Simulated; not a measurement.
# BiSb: convergence with LAPW's plane-wave cutoff

One table from this session's results is given with a row withheld; the runs are named, their logs left out.

Method: DFT, PBE, all-electron LAPW, scalar-relativistic.

1 further run of the same task is left out (set aside as unsound or not needed).

### Starting point

The structure is cubic, space group F-43m (No. 216). Conventional cell: a = 7.138 Å, b = 7.138 Å, c = 7.138 Å, α = 90.00°, β = 90.00°, γ = 90.00°. Bi (site symmetry -43m) has 4 Sb at 3.09 Å as nearest neighbours. Around Sb (site symmetry -43m) lie 4 Bi at 3.09 Å.

Structure file:

```cif
data_structure
_symmetry_space_group_name_H-M 'F-43m'
_symmetry_Int_Tables_number 216
_cell_length_a 7.1383
_cell_length_b 7.1383
_cell_length_c 7.1383
_cell_angle_alpha 90.000
_cell_angle_beta 90.000
_cell_angle_gamma 90.000
_cell_volume 363.73
loop_
_atom_site_label
_atom_site_type_symbol
_atom_site_symmetry_multiplicity
_atom_site_Wyckoff_symbol
_atom_site_fract_x
_atom_site_fract_y
_atom_site_fract_z
_atom_site_occupancy
Bi1 Bi 4 a 0.00000 0.00000 0.00000 1
Sb1 Sb 4 d 0.25000 0.25000 0.75000 1
```

The file gives the conventional cell by its symmetry; the runs use the cell typed in the input.

The structure (zincblende type) was typed from a prototype and relaxed by PAW; whether it is the ground state wasn't tested.

Atoms are numbered in the order of the input: Bi1, Sb2.

Set-up of the first run:

File input.yaml:

```yaml
crystal:
  lattice:
    - [0.0, 3.569147577, 3.569147577]
    - [3.569147577, 0.0, 3.569147577]
    - [3.569147577, 3.569147577, 0.0]
  atoms:
    - { symbol: Bi, position: [0.0, 0.0, 0.0] }
    - { symbol: Sb, position: [0.25, 0.25, 0.25] }
kpoints:
  mp_grid: { grid: [10, 10, 10] }
scf:
  occupations: { method: fermi_dirac, width: 0.08 }
hamiltonian:
  xc: pbe
  pseudopotentials: { kind: all_electron, lapw: { basis_error: 0.001 } }
output:
  forces: true
  stress: true
  eigenvalues: true
basis:
  ecutwfc: 90
```

Among the steps run: With plane-wave cutoff typed as 90 eV; With plane-wave cutoff typed as 120 eV; With plane-wave cutoff typed as 180 eV; With plane-wave cutoff typed as 500 eV.

One table of the session follows, with a row left open; its other results are not shown here.

It belongs to the step «The sweep in one table». 

```
cutoff (eV)  pressure (GPa)
         90            0.64
        120               ?
        180            0.06
        500            0.06
```

**Question.** Estimate the row for cutoff (eV) = 120.

Worked estimate for «pressure (GPa)». A straight line through the neighbours (90, 0.64) and (180, 0.06) gives 0.64 + (0.06 − 0.64) × (120 − 90) / (180 − 90) = 0.45; a parabola fitted to 3 rows on both sides gives 0.42.

The run gave: pressure (GPa): 0.17. In «pressure (GPa)» the line misses by +0.28 and the parabola by +0.25. Between these rows the values bend or scatter more than so simple an estimate can follow.

Energies are those extrapolated to zero smearing.

Time and hardware: 4 timed runs behind this (inputs of 2 atoms) took 17 s to 3 min of wall time each, on one thread (processor not recorded). The program was a development build.
